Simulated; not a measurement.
YGa2, a known structure type with other elements, at an estimated volume

```
CELL_PARAMETERS angstrom
3.77006 0.00000 0.00000
-1.88503 3.26497 0.00000
0.00000 0.00000 4.44771
ATOMIC_POSITIONS crystal
Ga 0.33330 0.66670 0.50000
Ga 0.66660 0.33330 0.50000
Y 0.00000 0.00000 0.00000
```

Method: r2SCAN, no spin polarisation; PAW, plane waves to 500 eV, 10×10×8 Γ-centred mesh, fermi-dirac occupations (width 0.1 eV), atoms fixed.

Problem. What does the stress say?

Solution. The pressure is 22.0 GPa (compression positive), so with the atoms held at these fractions the cell would first expand. The principal stresses -2.8, 34.4, 34.4 GPa differ, so its shape would change too.

Problem. Metal or insulator?

Solution. It is a metal, with about 1.4 states/eV a cell as the mean within 0.25 eV of the Fermi level, mostly Y d (61 %) and Ga p (33 %).

Problem. Describe some of the short contacts.

Solution. Ga–Ga at 2.18 Å: least valence density 0.59 e/Å³ and ELF 0.47 there. Y–Ga at 3.11 Å: least valence density 0.15 e/Å³ and ELF 0.15 there. Both are smooth PAW fields, read partly inside the augmentation spheres.

Problem. Give the Bader charges.

Solution. Bader charges in e: Y +1.57, Ga -0.78. In the mean Y gives up most and Ga takes most.

Origin: a known structure type with other elements, at an estimated volume, so it need not be a known compound. Caveats: atoms or cell far from equilibrium.

Timing: the run behind this (3 atoms in its input) took 47 s (wall time) on one thread (processor not recorded). The program was a development build.
